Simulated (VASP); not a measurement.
# Al: self-consistent run

Al, I4/mmm (no. 139), 1 atom in the cell. LAK; PAW potentials Al (PBE set).

What the run is for: stress.

## Input

INCAR:
```
METAGGA = LAK
ISMEAR = -1
SIGMA = 0.02
LWAVE = F
LCHARG = F
ISIF = 2
PREC = Accurate
LASPH = T
LREAL = F
ALGO = Normal
EDIFF = 1E-7
NELM = 120
GGA_COMPAT = F
ENCUT = 620
LMIXTAU = T
```

KPOINTS:
```
Automatic mesh
0
Gamma
  23 23 23
  0 0 0
```

POSCAR:
```
Al
1.0
   -1.5912186900      1.5912186900      1.6150869704
    1.5912186900     -1.5912186900      1.6150869704
    1.5912186900      1.5912186900     -1.6150869704
Al
1
Direct
    0.0000000000      0.0000000000      0.0000000000
```

Commands:
```
cat potpaw_PBE.64/Al/POTCAR > POTCAR
mpirun -np 1 vasp_std > vasp.out
```

## Result

- Pressure (GPa): -1.49
- Gap on the mesh (eV): 0.000
- Fermi level (eV): 8.208

VASP 6.6.1 took 166 s on 1 core (Intel Xeon 6975P-C (Granite Rapids)), a shared host.
